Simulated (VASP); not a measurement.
# Sn: equation of state

Sn, Fd-3m (no. 227), 2 atoms in the cell. RPBE; PAW potentials Sn_d (PBE set).

What the run is for: equation of state; Volumes (times the given one): 0.91, 0.94, 0.97, 1, 1.03, 1.06, 1.09.

## Input

INCAR:
```
GGA = RP ; ISMEAR = 1
SIGMA = 0.05 ; LWAVE = F
LCHARG = F ; ISIF = 2
NSW = 0 ; PREC = Accurate
LASPH = T ; LREAL = F
ALGO = Normal ; EDIFF = 1E-7
NELM = 120 ; GGA_COMPAT = F
ENCUT = 620 ; KPAR = 4
```

KPOINTS:
```
Automatic mesh
0
Gamma
  12 12 12
  0 0 0
```

POSCAR.step1:
```
Sn
1.0
    0.0000000000      3.1332776573      3.1332776573
    3.1332776573      0.0000000000      3.1332776573
    3.1332776573      3.1332776573      0.0000000000
Sn
2
Direct
    0.7500000000      0.7500000000      0.7500000000
    0.5000000000      0.5000000000      0.5000000000
```

POSCAR.step2:
```
Sn
1.0
    0.0000000000      3.1673376916      3.1673376916
    3.1673376916      0.0000000000      3.1673376916
    3.1673376916      3.1673376916      0.0000000000
Sn
2
Direct
    0.7500000000      0.7500000000      0.7500000000
    0.5000000000      0.5000000000      0.5000000000
```

POSCAR.step3:
```
Sn
1.0
    0.0000000000      3.2006805386      3.2006805386
    3.2006805386      0.0000000000      3.2006805386
    3.2006805386      3.2006805386      0.0000000000
Sn
2
Direct
    0.7500000000      0.7500000000      0.7500000000
    0.5000000000      0.5000000000      0.5000000000
```

POSCAR.step4:
```
Sn
1.0
    0.0000000000      3.2333428000      3.2333428000
    3.2333428000      0.0000000000      3.2333428000
    3.2333428000      3.2333428000      0.0000000000
Sn
2
Direct
    0.7500000000      0.7500000000      0.7500000000
    0.5000000000      0.5000000000      0.5000000000
```

POSCAR.step5:
```
Sn
1.0
    0.0000000000      3.2653581772      3.2653581772
    3.2653581772      0.0000000000      3.2653581772
    3.2653581772      3.2653581772      0.0000000000
Sn
2
Direct
    0.7500000000      0.7500000000      0.7500000000
    0.5000000000      0.5000000000      0.5000000000
```

POSCAR.step6:
```
Sn
1.0
    0.0000000000      3.2967577782      3.2967577782
    3.2967577782      0.0000000000      3.2967577782
    3.2967577782      3.2967577782      0.0000000000
Sn
2
Direct
    0.7500000000      0.7500000000      0.7500000000
    0.5000000000      0.5000000000      0.5000000000
```

POSCAR.step7:
```
Sn
1.0
    0.0000000000      3.3275703845      3.3275703845
    3.3275703845      0.0000000000      3.3275703845
    3.3275703845      3.3275703845      0.0000000000
Sn
2
Direct
    0.7500000000      0.7500000000      0.7500000000
    0.5000000000      0.5000000000      0.5000000000
```

Commands (each step's output is kept before the next begins):
```
cat potpaw_PBE.64/Sn_d/POTCAR > POTCAR
cp POSCAR.step1 POSCAR
mpirun -np 4 vasp_std > vasp.out
cp POSCAR.step2 POSCAR
mpirun -np 4 vasp_std > vasp.out
cp POSCAR.step3 POSCAR
mpirun -np 4 vasp_std > vasp.out
cp POSCAR.step4 POSCAR
mpirun -np 4 vasp_std > vasp.out
cp POSCAR.step5 POSCAR
mpirun -np 4 vasp_std > vasp.out
cp POSCAR.step6 POSCAR
mpirun -np 4 vasp_std > vasp.out
cp POSCAR.step7 POSCAR
mpirun -np 4 vasp_std > vasp.out
```

## Result

- Equilibrium volume (A^3/atom): 38.119
- Bulk modulus (GPa): 32.1
- Pressure derivative of the modulus: 4.9

Energy over volume:

| Volume (A^3/atom) | Energy (eV/atom) | Pressure (GPa) |
|---|---|---|
| 30.7607 | -3.30227 | 11.61 |
| 31.7748 | -3.36765 | 9.12 |
| 32.7889 | -3.41840 | 6.98 |
| 33.8030 | -3.45668 | 5.17 |
| 34.8171 | -3.48440 | 3.62 |
| 35.8312 | -3.50301 | 2.30 |
| 36.8453 | -3.51401 | 1.20 |

The minimum lies outside the computed volumes, so the fit extrapolates.

Limits: The minimum lies outside the volumes run, so volume and modulus are extrapolated and a better centred series is needed.

VASP 6.6.1 took 163 s on 4 cores (Intel Xeon Platinum 8375C @ 2.90GHz (Ice Lake)), a shared host.
